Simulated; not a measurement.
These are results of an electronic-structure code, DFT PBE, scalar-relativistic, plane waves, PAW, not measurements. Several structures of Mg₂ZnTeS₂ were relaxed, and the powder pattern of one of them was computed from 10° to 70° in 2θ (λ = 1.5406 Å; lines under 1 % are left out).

Cu Kα1 powder pattern (kinematic, no thermal factors).
```tsv
2θ (°)	relative intensity
14.21	45
14.37	100
19.30	27
24.65	47
24.93	87
26.17	84
27.96	41
28.21	67
28.64	17
28.97	28
29.90	15
29.98	32
31.57	16
36.26	18
36.45	32
38.08	20
38.39	9
38.58	3
39.19	9
39.43	15
40.40	5
40.70	6
40.88	5
42.37	22
43.56	70
44.07	35
45.65	2
46.79	17
47.06	6
47.21	5
47.29	35
47.45	68
49.69	8
50.54	5
51.14	12
51.53	45
51.97	23
52.42	5
53.00	13
53.16	6
53.55	3
53.84	1
54.65	1
54.98	2
55.35	2
55.98	1
56.03	2
56.41	9
56.55	7
57.79	3
58.34	9
59.88	3
60.02	2
60.20	9
60.21	1
60.55	2
61.00	1
65.00	2
65.68	6
65.89	1
65.92	2
66.11	11
66.60	3
66.61	3
66.62	23
67.49	2
67.84	1
68.06	5
68.17	1
68.69	7
68.89	4
69.27	3
69.88	4
```

**Question.** Which structure gives it?
A.

Space group Cmc2_1 (No. 36). a = 12.320 Å, b = 7.218 Å, c = 6.805 Å, α = 90.00°, β = 90.00°, γ = 90.00°
```
atom  site  symmetry       x       y       z
  Mg    8b         1  0.6808  0.1527  0.0183
  Zn    4a       m.. 0.5000  0.6931  0.9772
  Te    4a       m.. 0.5000  0.3386  0.8667
   S    8b         1  0.6661  0.8354  0.8822
```

B.

Space group Imm2 (No. 44). a = 4.175 Å, b = 12.320 Å, c = 5.888 Å, α = 90.00°, β = 90.00°, γ = 90.00°
```tsv
atom	site	symmetry	x	y	z
Mg	4d	m..	0.0000	0.3190	0.0246
Zn	2a	mm2	0.0000	0.0000	0.9606
Te	2b	mm2	0.5000	0.0000	0.2352
S	4d	m..	0.0000	0.1657	0.7525
```

C.

Space group I4/mmm (No. 139). a = 3.804 Å, b = 3.804 Å, c = 17.002 Å, α = 90.00°, β = 90.00°, γ = 90.00°
```
atom  site  symmetry       x       y       z
  Mg    4e       4mm  0.5000  0.5000  0.3204
  Zn    2b     4/mmm  0.5000  0.5000  0.0000
  Te    2a     4/mmm  0.0000  0.0000  0.0000
   S    4e       4mm  0.5000  0.5000  0.1710
```

**Answer.** A. Its strongest line, at 2θ = 14.37°, has d = λ/(2 sin θ) = 6.160 Å and is the (2 0 0) reflection of the conventional Cmc2_1 cell with a = 12.320 Å, b = 7.218 Å, c = 6.805 Å. The others have their strongest lines at 26.1° (B); 10.4° (C).

The cells needn't be stable.
